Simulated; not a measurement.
# AlNi: a frozen normal mode

The task, for AlNi: trace the energy along mode 10.

Method: DFT PBEsol, scalar-relativistic, plane waves, PAW.

3 further runs of the same task are left out: 3 set aside as unsound or not needed.

**1. The system as given**

The structure is cubic, space group Pm-3m (No. 221). The conventional cell has a = 2.862 Å, b = 2.862 Å, c = 2.862 Å, α = 90.00°, β = 90.00°, γ = 90.00°. Al (site symmetry m-3m) has 8 Ni at 2.48 Å as nearest neighbours. Ni (site symmetry m-3m) is surrounded by 8 Al at 2.48 Å.

Coordinates:

```
CELL_PARAMETERS angstrom
-2.86217 0.00000 -2.86217
0.00000 -2.86217 -2.86217
-2.86217 -2.86217 0.00000
ATOMIC_POSITIONS crystal
Al 0.50000 0.50000 0.50000
Al 0.00000 0.00000 0.00000
Ni 0.25000 0.25000 0.25000
Ni 0.75000 0.75000 0.75000
```

It is built from the cell relaxed beforehand with the same method (11.72 Å³/atom).

**2. Zero of energy**

The cell is repeated 2 times, 4 atoms in all. The reference gives a free energy of -12661.7362 eV, pressure 0.02 GPa, largest force 0.000 eV/Å and gap on the mesh none (metal). It was computed beforehand with the settings of the runs below.

**3. Setting up a frozen normal mode**

Mode 10 of the phonon run on this cell, counted from the lowest, is frozen in: each atom moves by x times its row below, so x is the largest displacement.

```
atom      ux      uy     uz
 Al1   0.707   0.707  0.000
 Al2  -0.707  -0.707  0.000
 Ni3   0.000   0.000  0.000
 Ni4   0.000   0.000  0.000
```

**4. x = -0.300 Å**

Contents of input.yaml:

```yaml
crystal:
  lattice:
    - [-2.862165552, 0.0, -2.862165552]
    - [0.0, -2.862165552, -2.862165552]
    - [-2.862165552, -2.862165552, 0.0]
  atoms:
    - { symbol: Al, position: [0.5, 0.5, 0.5741159204] }
    - { symbol: Al, position: [0.0, 0.0, -0.0741159204] }
    - { symbol: Ni, position: [0.25, 0.25, 0.25] }
    - { symbol: Ni, position: [0.75, 0.75, 0.75] }
basis:
  ecutwfc: 420
kpoints:
  mp_grid: { grid: [18, 18, 18] }
hamiltonian:
  xc: pbesol
scf:
  occupations: { method: gaussian, width: 0.15 }
output:
  forces: true
  stress: true
  eigenvalues: true
```

Started as:

```
dft run input.yaml --threads 2 --pin off --max-ram 5120MiB --backend cpu --events-out ev --progress --plain --runs-dir out
```

**5. Point x = 0.225 Å**

Edit input.yaml of step 4 so:

```diff
@@ -6,4 +6,4 @@
   atoms:
-    - { symbol: Al, position: [0.5, 0.5, 0.5741159204] }
-    - { symbol: Al, position: [0.0, 0.0, -0.0741159204] }
+    - { symbol: Al, position: [0.5, 0.5, 0.4444130597] }
+    - { symbol: Al, position: [0.0, 0.0, 0.0555869403] }
     - { symbol: Ni, position: [0.25, 0.25, 0.25] }
```

**6. Point x = -0.150 Å**

Edit input.yaml of step 5 so:

```diff
@@ -6,4 +6,4 @@
   atoms:
-    - { symbol: Al, position: [0.5, 0.5, 0.4444130597] }
-    - { symbol: Al, position: [0.0, 0.0, 0.0555869403] }
+    - { symbol: Al, position: [0.5, 0.5, 0.5370579602] }
+    - { symbol: Al, position: [0.0, 0.0, -0.0370579602] }
     - { symbol: Ni, position: [0.25, 0.25, 0.25] }
```

**7. Point x = 0.075 Å**

Edit input.yaml of step 6 so:

```diff
@@ -6,4 +6,4 @@
   atoms:
-    - { symbol: Al, position: [0.5, 0.5, 0.5370579602] }
-    - { symbol: Al, position: [0.0, 0.0, -0.0370579602] }
+    - { symbol: Al, position: [0.5, 0.5, 0.4814710199] }
+    - { symbol: Al, position: [0.0, 0.0, 0.0185289801] }
     - { symbol: Ni, position: [0.25, 0.25, 0.25] }
```

**8. x = 0.263 Å**

Edit input.yaml of step 7 so:

```diff
@@ -6,4 +6,4 @@
   atoms:
-    - { symbol: Al, position: [0.5, 0.5, 0.4814710199] }
-    - { symbol: Al, position: [0.0, 0.0, 0.0185289801] }
+    - { symbol: Al, position: [0.5, 0.5, 0.4351485696] }
+    - { symbol: Al, position: [0.0, 0.0, 0.0648514304] }
     - { symbol: Ni, position: [0.25, 0.25, 0.25] }
```

**9. At x = 0.188 Å**

Edit input.yaml of step 8 so:

```diff
@@ -6,4 +6,4 @@
   atoms:
-    - { symbol: Al, position: [0.5, 0.5, 0.4351485696] }
-    - { symbol: Al, position: [0.0, 0.0, 0.0648514304] }
+    - { symbol: Al, position: [0.5, 0.5, 0.4536775497] }
+    - { symbol: Al, position: [0.0, 0.0, 0.0463224503] }
     - { symbol: Ni, position: [0.25, 0.25, 0.25] }
```

**10. Point x = 0.113 Å**

Edit input.yaml of step 9 so:

```diff
@@ -6,4 +6,4 @@
   atoms:
-    - { symbol: Al, position: [0.5, 0.5, 0.4536775497] }
-    - { symbol: Al, position: [0.0, 0.0, 0.0463224503] }
+    - { symbol: Al, position: [0.5, 0.5, 0.4722065298] }
+    - { symbol: Al, position: [0.0, 0.0, 0.0277934702] }
     - { symbol: Ni, position: [0.25, 0.25, 0.25] }
```

**11. x = 0.037 Å**

Edit input.yaml of step 10 so:

```diff
@@ -6,4 +6,4 @@
   atoms:
-    - { symbol: Al, position: [0.5, 0.5, 0.4722065298] }
-    - { symbol: Al, position: [0.0, 0.0, 0.0277934702] }
+    - { symbol: Al, position: [0.5, 0.5, 0.4907355099] }
+    - { symbol: Al, position: [0.0, 0.0, 0.0092644901] }
     - { symbol: Ni, position: [0.25, 0.25, 0.25] }
@@ -22 +22,5 @@
   eigenvalues: true
+  write_density: true
+  write_potential: true
+  elf: true
+  volumetric_format: npy
```

(Steps that only read results are left out.)

**Question.** What will these runs give? Wanted: harmonic wavenumber of the mode.

As calculated:

| quantity | value |
| --- | --- |
| harmonic wavenumber of the mode | 343 cm⁻¹ |
| the same from the force at an amplitude of 0.037 Å | 343 cm⁻¹ |

**Reading.** The force at the smallest amplitude gives 343 cm⁻¹ against 343 cm⁻¹ from the phonon run, so the curve is close to a parabola there. No sampled point lies below the undisturbed cell. The final runs have no spin polarisation, so no magnetic state was tried and one may lie lower.

**Sources of the measured values.**

The values below are compiled ones for bulk nickel aluminide in the ordered CsCl-type (B2) structure, space group Pm-3m. This phase exists over a range of several atomic per cent about the equiatomic composition, and its cell size and density vary with the nickel content, so the figures are not fine tests of a calculation on stoichiometric NiAl.

Measurements of the cubic cell give a = 2.881 Å [5] and, to fewer figures, 2.88 Å [6]. A third value, 2.865 Å [4], is old and clearly too small for stoichiometric NiAl; 2.881 Å also lies slightly below the modern stoichiometric value.

Density determinations give 5.85 g/cm³ [3], 5.86 g/cm³ [7] and 5.9 g/cm³ [8]. An ideal stoichiometric crystal with the usual cell would have a density of about 5.9 g/cm³.

Elastic measurements give a Young's modulus of 184 GPa at room temperature [2], and the same figure is listed for 20 °C [3]; the two entries may go back to one measurement. An elastic modulus of 293 GPa [1] is unusual, being about half as large again as the accepted polycrystalline value of roughly 190 GPa. Single crystals of NiAl are strongly anisotropic, so a calculated modulus should be averaged over orientations before it is compared with 184 GPa. Thermal softening places the room-temperature modulus somewhat below that of the static lattice.

Sources

[1] a printed reference work, on brazing of ceramics and intermetallic compounds
[2] a printed reference work, on mechanical alloying synthesis of intermetallic compounds
[3] a printed reference work, on stiffness and oxidation resistance of intermetallic compounds
[4] a printed reference work, on lattice parameters of common binary compounds
[5] a printed reference work, on crystal structures of wurtzite, nickel arsenide, caesium chloride compounds
[6] a printed reference work, on crystal lattice parameters listed by structure type
[7] a printed reference work, on refractory metal alloys and structural intermetallic compounds
[8] a printed reference work, on intermetallics and metal matrix composite materials

Wall times, where recorded: PBEsol cell relaxation (2 atoms), 6.8 s on 2 threads of Intel Xeon Platinum 8488C (Sapphire Rapids); PBEsol single point (9 runs, 4 atoms), 6.4 to 28 s each on 2 threads of Arm Neoverse V2. The times give a sense of scale, and aren't a controlled comparison. The hosts were shared with other jobs. The program was a development build.
